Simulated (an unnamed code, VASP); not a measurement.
## H6C2O in VASP and in the unnamed code

```
C O H
1.0
     7.29363    0.00000    0.00000
     0.00000    7.29363    0.00000
     0.00000    0.00000    7.29363
C O H
8 4 24
Direct
  0.96785 0.91216 0.52184
  0.92094 0.87675 0.71991
  0.56683 0.58723 0.97332
  0.39334 0.58993 0.08575
  0.95587 0.29841 0.18157
  0.95991 0.41601 0.35171
  0.45994 0.04144 0.36681
  0.45364 0.87737 0.49228
  0.91465 0.04971 0.80977
  0.39520 0.43667 0.20583
  0.78851 0.50685 0.36423
  0.39847 0.93882 0.66892
  0.88556 0.03063 0.93846
  0.78592 0.80575 0.73092
  0.02516 0.78548 0.78360
  0.97928 0.78358 0.44281
  0.86012 0.99613 0.45699
  0.10062 0.98396 0.51414
  0.28801 0.44423 0.28526
  0.38724 0.71887 0.16567
  0.27051 0.58576 0.99542
  0.57318 0.70781 0.88199
  0.68553 0.59433 0.06649
  0.57682 0.46161 0.88986
  0.78353 0.57665 0.47853
  0.98487 0.33285 0.47645
  0.07327 0.51869 0.34023
  0.08596 0.22350 0.16441
  0.84039 0.20096 0.19137
  0.93449 0.38248 0.05797
  0.39343 0.83322 0.75015
  0.35549 0.77310 0.43983
  0.59073 0.81060 0.49748
  0.49948 0.00390 0.22600
  0.32330 0.10661 0.35999
  0.55763 0.14566 0.41706
```

Alike in both runs: functional PBEsol; k mesh 1 × 1 × 1; occupations fermi-dirac, width 0.05 eV; no spin polarisation.

The unnamed code relaxed the structure, and its values are those at the end. VASP's run is a single point on that final structure, the one shown.

|  | VASP | unnamed code |
| --- | --- | --- |
| version | VASP 6.6.1 | unnamed code |
| potentials or method | VASP PAW PBE potentials, release 64 (C, O, H) | scalar-relativistic, plane waves, PAW |
| plane-wave cutoff (eV) | 520 | 420 |
| valence electrons in the cell | 80 | 80 |

```tsv
	VASP	unnamed code	unnamed code less VASP
rms of the force components (eV/Å)	0.053	0.062	+0.0098
```

The functional is the same, so the differences come from potentials, cutoffs and numerics.

Caveats: the PAW data sets were made with another functional, which shifts forces and pressure a little (VASP). PBEsol gaps usually lie below the measured ones, often by a third to a half.

Time and hardware:

- unnamed code: 7.8 s of wall time on 1 thread of an Arm Neoverse V2, started by `dft run input.yaml --threads 1 --pin off --max-ram 3072MiB --backend cpu --events-out ev --progress --plain --runs-dir out`.

Each time is that of a single run on a host shared with other jobs, which can slow it. The unnamed code's time covers its whole relaxation, of 3 steps. The unnamed code was a development build. These times show the scale of the cost.
